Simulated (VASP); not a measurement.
Runs of VASP 6.6.1 on CoSi2. The cell holds a slab with vacuum, 6 atoms: a = 3.867 Å, b = 3.867 Å, c = 30.480 Å, α = 90.00°, β = 90.00°, γ = 120.00°. The cell was built by a generator and needn't be a form met in nature.

| task | level | cell | k mesh | dipole correction | mesh quality | gap on the mesh (eV) | largest force (eV/Å) | work function (eV) |
| --- | --- | --- | --- | --- | --- | --- | --- | --- |
| relaxation of the atoms | PBE | atoms relaxed | 10 × 10 × 1 | yes | not flagged | none | 0.01 | - |
| work function | PBE | as given | 15 × 15 × 1 | yes | not flagged | none | (b) | (a) |
| work function | PBE | as given | 10 × 10 × 1 | no | not flagged | none | 0.01 | - |
| work function | PBE | as given | 10 × 10 × 1 | yes | not flagged | none | 0.01 | 5.12 |
| work function | PBE+D3(BJ) | as given | 10 × 10 × 1 | yes | not flagged | none | 0.12 | 5.12 |
| work function | PBE | as given | 3 × 3 × 1 | yes | coarse | none | 0.57 | 5.06 |

Alike in all rows: potentials or basis VASP PAW PBE potentials, release 64 (Si, Co); no spin polarisation; cutoff (eV) 520; smearing methfessel-paxton 0.1 eV.

Q: Fill in the values left out.

A: (a) 5.16; (b) 0.08.

Caveats: some runs use coarse meshes.

A gap of «none» marks a metal or a gap under the smearing width.

Cost: 6 timed runs behind this took 49 s to 6.3 min of wall time each (median 1.7 min), on 2 MPI ranks of AMD EPYC 9R14 (Zen 4). For example: PBE relaxation, 6.3 min. Launch command: `mpirun -np 2 vasp_std > vasp.out`. The hosts were shared with other jobs, which can slow a run.
